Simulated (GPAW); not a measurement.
Crystal: VO.

```xyz
2
Lattice="0.0000 2.3928 2.3928 2.3928 0.0000 2.3928 2.3928 2.3928 0.0000" Properties=species:S:1:pos:R:3 pbc="T T T"
V     0.0000    0.0000    0.0000
O     1.1964    1.1964    1.1964
```

The cell comes from a database or a generator and needn't be the stable form of this composition.

Alike in all runs: program GPAW 26.7.0; functional PBEsol; potentials or basis PAW data sets generated in the run's folder for this functional; cutoff 800 eV; basis pw; k mesh 7 × 7 × 7; occupations gaussian, width 0.05 eV; hubbard terms V d U = 2 eV.

The same cell was started in several ways:

| start | free energy over the lowest (meV/atom) | net moment (μB) | site or absolute moments (μB) | gap |
| --- | --- | --- | --- | --- |
| collinear spin, random start of up to 1.94 μB | 0.0 | -2.83 | V -2.31; O +0.00 | none (metal or under the smearing width) |
| collinear spin, zero start | 756.6 | 0.00 | - | none (metal or under the smearing width) |
| collinear spin, ferromagnetic start of up to 2 μB | 0.0 | 2.83 | V +2.31; O -0.00 | none (metal or under the smearing width) |

The spin-polarised runs without a constraint all converged, yet they end up to 757 meV/atom apart: a converged run can sit in a state that isn't the lowest. A still lower state may exist.

Caveats: the cell is far from rest, so the order of the states can change on relaxing.

Run times: 3 timed runs behind this (PBEsol+U single point; inputs of 2 atoms) needed 33 to 34 s of wall time each, on one thread of Arm Neoverse V1. The hosts were shared with other jobs.
